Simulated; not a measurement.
Level of theory: DFT PBE, scalar-relativistic, plane waves, PAW. Cutoff 420 eV, Γ-centred meshes of about 0.25 Å⁻¹ or finer for metals and 0.3 Å⁻¹ for insulators (2π included), Gaussian smearing. No spin polarisation.

All energies are static (0 K, no zero-point motion).

Two relaxed structures of Ge3Br4:

A.

```cif
data_structure
_symmetry_space_group_name_H-M 'R-3m:H'
_symmetry_Int_Tables_number 166
_cell_length_a 4.1754
_cell_length_b 4.1754
_cell_length_c 48.2815
_cell_angle_alpha 90.000
_cell_angle_beta 90.000
_cell_angle_gamma 120.000
_cell_volume 728.96
loop_
_atom_site_label
_atom_site_type_symbol
_atom_site_symmetry_multiplicity
_atom_site_Wyckoff_symbol
_atom_site_fract_x
_atom_site_fract_y
_atom_site_fract_z
_atom_site_occupancy
Ge1 Ge 6 c 0.00000 0.00000 0.67400 1
Ge2 Ge 3 b 0.66667 0.33333 0.83333 1
Br1 Br 6 c 0.00000 0.00000 0.72249 1
Br2 Br 6 c 0.33333 0.66667 0.80116 1
```

B.

```cif
data_structure
_symmetry_space_group_name_H-M 'I4/mcm'
_symmetry_Int_Tables_number 140
_cell_length_a 12.9988
_cell_length_b 12.9988
_cell_length_c 7.3594
_cell_angle_alpha 90.000
_cell_angle_beta 90.000
_cell_angle_gamma 90.000
_cell_volume 1243.52
loop_
_atom_site_label
_atom_site_type_symbol
_atom_site_symmetry_multiplicity
_atom_site_Wyckoff_symbol
_atom_site_fract_x
_atom_site_fract_y
_atom_site_fract_z
_atom_site_occupancy
Ge1 Ge 8 h 0.09439 0.59439 0.50000 1
Ge2 Ge 4 b 0.00000 0.50000 0.25000 1
Br1 Br 16 k 0.27132 0.56695 0.50000 1
```

Problem. Which form is favoured at zero pressure, and by what margin per atom?

Solution. A is lower, by 69 meV/atom. A has space group R-3m (No. 166), 34.7 Å³/atom and no gap on its mesh; B has space group I4/mcm (No. 140), 44.4 Å³/atom and a gap of 0.62 eV. Counting Br atoms around Ge (those within 1.25 times the shortest such distance or 1.15 times the sum of covalent radii; the shortest distance is added where it is long for a bond; a slash parts the counts of unlike sites), A has Ge 1/6 from 2.9 Å and B has Ge 2/8 from 4.1 Å. A holds Ge–Ge nets (shortest 2.51 Å); B holds Ge–Ge chains (shortest 2.53 Å). Both come from trial cells of a structure search.

Weakly bound directions are ill-defined at this level, which has no dispersion term (R-3m, I4/mcm), and this can change margins and order among such cells. Kohn–Sham gaps at this level usually fall short of measured ones. The zero gap of R-3m may come from the functional, which often closes small gaps, or the cell may be a true semimetal. Cells relaxed within their symmetry can be saddle points.

Run times: of two of the runs behind this (PBE cell relaxation; inputs of 7 to 14 atoms), the shorter took 2.8 min of wall time and the longer 30 min, on one thread of Intel Xeon at 2.5 GHz (Skylake/Cascade Lake). Launch command: `dft run input.yaml --threads 1 --pin off --max-ram 2560MiB --backend cpu --events-out ev --progress --plain --runs-dir out`. The hosts were shared, so the times are rough. The program was a development build.
